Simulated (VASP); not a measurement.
**ZrS2 (fluorite), PBE single-point calculation: VASP's output and the unnamed code's**

POSCAR

```
Zr S
 1.0000000000000000
     0.0000000000000000    3.1283643938528232    3.1283643938528232
     3.1283643938528232   -0.0000000000000000    3.1283643938528232
     3.1283643938528232    3.1283643938528232   -0.0000000000000000
 Zr  S
   1   2
Cartesian
 -0.0000000000000000  0.0000000000000000  0.0000000000000000
  1.5641821969264116  1.5641821969264116  1.5641821969264116
  4.6925465907792345  4.6925465907792345  4.6925465907792345
```

VASP ran with the recommended PBE PAW datasets (24 valence electrons in the cell).

From OUTCAR

```
k-points           NKPTS =     29   k-points in BZ     NKDIM =     29   number of bands    NBANDS=     19

   NELECT =      24.0000    total number of electrons

   dimension x,y,z NGX =    36 NGY =   36 NGZ =   36
   dimension x,y,z NGXF=    72 NGYF=   72 NGZF=   72

  energy-cutoff  :      520.00
  volume of cell :       61.23
      direct lattice vectors                 reciprocal lattice vectors
     0.000000000  3.128364394  3.128364394    -0.159827928  0.159827928  0.159827928
     3.128364394  0.000000000  3.128364394     0.159827928 -0.159827928  0.159827928
     3.128364394  3.128364394  0.000000000     0.159827928  0.159827928 -0.159827928

 k-points in reciprocal lattice and weights: KPOINTS created by Atomic Simulation Env
   0.00000000  0.00000000  0.00000000       0.002
   0.12500000  0.00000000  0.00000000       0.016
   0.25000000  0.00000000  0.00000000       0.016
   0.37500000  0.00000000  0.00000000       0.016
   0.50000000  0.00000000  0.00000000       0.008
   0.12500000  0.12500000  0.00000000       0.012
   0.25000000  0.12500000  0.00000000       0.047
   0.37500000  0.12500000  0.00000000       0.047
   ...

 E-fermi :   7.2983

 k-point     1 :       0.0000    0.0000    0.0000
  band No.  band energies     occupation
      1     -43.1375      2.00000
      2     -21.0851      2.00000
      3     -21.0851      2.00000
      4     -21.0851      2.00000
      5      -7.1611      2.00000
      6      -3.9259      2.00000
      7       1.8986      2.00000
      8       1.8986      2.00000
      9       1.8986      2.00000
     10       6.3132      2.00000
     11       6.3132      2.00000
     12       6.3132      2.00000
     13       7.2125      1.97295
     14       7.2125      1.97295
     15      11.9108      0.00000
     16      11.9108      0.00000
     17      11.9108      0.00000
     18      12.0425      0.00000
     19      12.3029      0.00000

 k-point     2 :       0.1250    0.0000    0.0000
  band No.  band energies     occupation
      1     -43.1372      2.00000
      2     -21.0938      2.00000
      3     -21.0862      2.00000
      4     -21.0862      2.00000
      5      -7.0320      2.00000
      6      -4.1260      2.00000
      7       2.0007      2.00000
      8       2.0007      2.00000
      9       2.2557      2.00000
     10       5.7541      2.00000
     11       5.7541      2.00000
     12       5.8667      2.00000
     13       7.7327      0.00000
     14       7.7327      0.00000
     15      10.5731      0.00000
     16      11.3813      0.00000
     17      11.3813      0.00000
     18      12.6456      0.00000
     19      13.0330      0.00000

 k-point     3 :       0.2500    0.0000    0.0000
  band No.  band energies     occupation
      1     -43.1364      2.00000
      2     -21.1148      2.00000
      3     -21.0890      2.00000
      4     -21.0890      2.00000
      5      -6.6806      2.00000
      6      -4.5776      2.00000
      7       2.2707      2.00000
      8       2.2707      2.00000
      9       3.0680      2.00000
     10       4.9314      2.00000
     11       5.0688      2.00000
     12       5.0688      2.00000
     13       8.0846      0.00000
     14       8.0846      0.00000
     15       9.5159      0.00000
     16      11.1471      0.00000
     17      11.1471      0.00000
     18      13.8913      0.00000
     19      14.0998      0.00000

 k-point     4 :       0.3750    0.0000    0.0000
  band No.  band energies     occupation
      1     -43.1357      2.00000
      2     -21.1355      2.00000
      3     -21.0919      2.00000
      4     -21.0919      2.00000
      5      -6.2104      2.00000
      6      -5.0694      2.00000
      7       2.5866      2.00000
      8       2.5866      2.00000
      9       3.7566      2.00000
     10       4.1455      2.00000
     11       4.6105      2.00000
     12       4.6105      2.00000
     13       7.8919      0.00000
     14       7.8919      0.00000
     15       9.2165      0.00000
     16      11.3782      0.00000
     17      11.3782      0.00000
     18      13.7110      0.00000
     19      15.0050      0.00000

 k-point     5 :       0.5000    0.0000    0.0000
  band No.  band energies     occupation
      1     -43.1354      2.00000
      2     -21.1441      2.00000
      3     -21.0930      2.00000
      4     -21.0930      2.00000
      5      -5.8696      2.00000
      6      -5.3992      2.00000
      7       2.7374      2.00000
      8       2.7374      2.00000
      9       3.6805      2.00000
     10       4.1627      2.00000
     11       4.4481      2.00000
     12       4.4481      2.00000
     13       7.7225      0.00000
     14       7.7225      0.00000
     15       9.3190      0.00000
     16      11.5366      0.00000
     17      11.5366      0.00000
     18      13.2795      0.00000
     19      15.2502      0.00000

 ...

  Total        0.0981556      0.0981556      0.0981556      0.0000000      0.0000000     -0.0000000
  in kB        2.5682879      2.5682879      2.5682879      0.0000000      0.0000000     -0.0000000
  external PRESSURE =       2.5682879 kB  Pullay stress =       0.0000000 kB

 POSITION                                       TOTAL-FORCE (eV/Angst)
 -----------------------------------------------------------------------------------
      0.00000      0.00000      0.00000         0.000000      0.000000     -0.000000
      1.56418      1.56418      1.56418         0.000000      0.000000     -0.000000
      4.69255      4.69255      4.69255        -0.000000     -0.000000      0.000000
 -----------------------------------------------------------------------------------
    total drift:                               -0.000000      0.000000      0.000000

  FREE ENERGIE OF THE ION-ELECTRON SYSTEM (eV)
  ---------------------------------------------------
  free  energy   TOTEN  =       -20.5886697952 eV

  energy  without entropy=      -20.5881554715  energy(sigma->0) =      -20.58841263
```

Each program uses its own PAW datasets. VASP's cell holds 24 valence electrons and the unnamed code's 24. The unnamed code's stress includes a Pulay correction; VASP's doesn't. The unnamed code solved a whole band path, VASP its corner points and band edges.

What does the unnamed code give for the same cell and level of theory?

gap between bands v and c -0.14 eV (bands overlap: a metal); least direct gap 0.01 eV; pressure 0.3 GPa.

The unnamed code printed

```
SCF 1 converged in 6 iterations: F = -5991.808581 eV  dr2 = 5.51e-8
  greatest PAW one-centre occupation: 0.995 electrons in one spin orbital (limit 2), on the Zr atom at site 0 (counted from 0), in its partial waves of l = 0
NSCF: frozen V_eff on 102 k-points
SCF converged after 6 iterations
Free energy (F): -5991.808581 eV
Harris-Foulkes:  -5991.808581 eV  (|F-HF|=1.14e-8)
Internal energy: -5991.808053 eV  (E = F + TS)
E sigma→0 (E₀):  -5991.808317 eV
Entropy (-TS):   -0.000528 eV (-0.176 meV/atom)
Fermi energy:    9.992761 eV
--- Per-component energies (eV) ---
  E_band       = -124.776956
  E_kinetic    = 546.703601
  E_local      = -983.817615  (includes V_loc(G=0)·N_el)
  E_nonlocal   = 134.936373
  E_hartree    = 316.999409
  E_xc         = -357.230561
  E_vxc        = -367.539332  (∫ρ·V_xc dr)
  E_paw        = -4153.736076  (= ΣΔE_a)
  E_vpaw       = -89.059435  (= ΣTr[D̂ρ^β])
  E_aug_tail   = 0.000025  (compensation charges beyond the density's cutoff)
  E_ewald      = -1495.663209
  E_smearing   = -0.000528  (= −TS)
  E_closure    = 0.000000  (closes the sum)
  Σ components = -5991.808581   (vs F -5991.808581, Δ=0.00e0)
--- Forces (eV/Å), atoms counted from 1 ---
  atom   1  Zr    -0.00000000     0.00000000     0.00000000
  atom   2  S     -0.00000000     0.00000000     0.00000000
  atom   3  S     -0.00000000     0.00000000     0.00000000
  max |Σ_I F_I| component: 4.63e-17 eV/Å
--- Stress (GPa, compression-positive) ---
        0.301541       0.000000       0.000000
        0.000000       0.301541      -0.000000
        0.000000       0.000000       0.301541
  P = ⅓ Tr σ = 0.3015 GPa (3.015 kbar)
--- Band table (eV; the first three rows and the last of 29) ---
  k-point 0: bands = ["-40.4374", "-18.3843", "-18.3843", "-18.3843", "-4.4680", "-1.2310", "4.5933", "4.5933", "4.5933", "9.0091", "9.0091", "9.0091", "9.9065", "9.9065", "14.6016", "14.6016"]
  k-point 1: bands = ["-40.4371", "-18.3931", "-18.3855", "-18.3855", "-4.3387", "-1.4312", "4.6954", "4.6954", "4.9506", "8.4501", "8.4501", "8.5623", "10.4266", "10.4266", "13.2603", "14.0681"]
  k-point 2: bands = ["-40.4363", "-18.4141", "-18.3883", "-18.3883", "-3.9869", "-1.8830", "4.9657", "4.9657", "5.7633", "7.6266", "7.7649", "7.7649", "10.7782", "10.7782", "12.2066", "13.8361"]
  k-point 28: bands = ["-40.4345", "-18.4248", "-18.4248", "-18.4034", "-2.7817", "-2.7817", "4.1527", "4.3927", "6.5657", "6.5657", "7.9120", "9.8021", "10.7646", "11.1033", "12.2931", "12.2931"]
```

Cost: the PBE single point behind this (3 atoms in its input) took 21 s on one MPI rank of Intel Xeon 6975P-C. Launch command: `mpirun -np 1 vasp_std`. The host was shared with other jobs, which can slow a run.
